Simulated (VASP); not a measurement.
## InP (strained zincblende): one r²SCAN single-point calculation in two programs

```
In P
1.0
     0.06676    2.95379    2.95379
     2.95379    0.06676    2.95379
     3.02054    3.02054    0.00000
In P
1 1
Direct
  0.00373 0.00373 0.99627
  0.24627 0.24627 0.25373
```

Datasets and cutoffs are each program's own. VASP's cell holds 18 valence electrons and the unnamed code's 18. The unnamed code's stress includes a Pulay correction; VASP's doesn't.

Cutoffs: 520 eV in VASP, 500 eV in the unnamed code. k meshes: 8×8×8 and 8×8×8.

|  | VASP | unnamed code |
| --- | --- | --- |
| gap between bands v and c | 0.84 eV | 0.84 eV |
| least direct gap | 0.84 eV | 0.84 eV |
| pressure | -0.1 GPa | 0.0 GPa |

Band v is the last that the valence electrons fill when counted band by band, and c is the next. Levels in eV from the top of v, the unnamed code:

```json
{"point": "Γ", "v−1": "-0.17", "v": "0.00", "c": "0.84", "c+1": "4.04"}
{"point": "X", "v−1": "-2.71", "v": "-2.24", "c": "1.69", "c+1": "2.59"}
{"point": "K", "v−1": "-3.45", "v": "-2.09", "c": "2.49", "c+1": "4.53"}
{"point": "L", "v−1": "-1.11", "v": "-0.95", "c": "1.84", "c+1": "5.07"}
{"point": "W", "v−1": "-3.15", "v": "-3.01", "c": "4.22", "c+1": "4.65"}
```

VASP:

```tsv
point	v−1	v	c	c+1
Γ	-0.17	0.00	0.84	4.05
X	-2.71	-2.24	1.69	2.60
K	-3.45	-2.10	2.49	4.54
L	-1.12	-0.95	1.84	5.08
W	-3.15	-3.01	4.23	4.66
```

Run time: the r2SCAN single point behind this (2 atoms in its input) took 4.1 min of wall time on one MPI rank of Intel Xeon Platinum 8488C. The command was `mpirun -np 1 vasp_std`. The host was shared, so the time is rough.
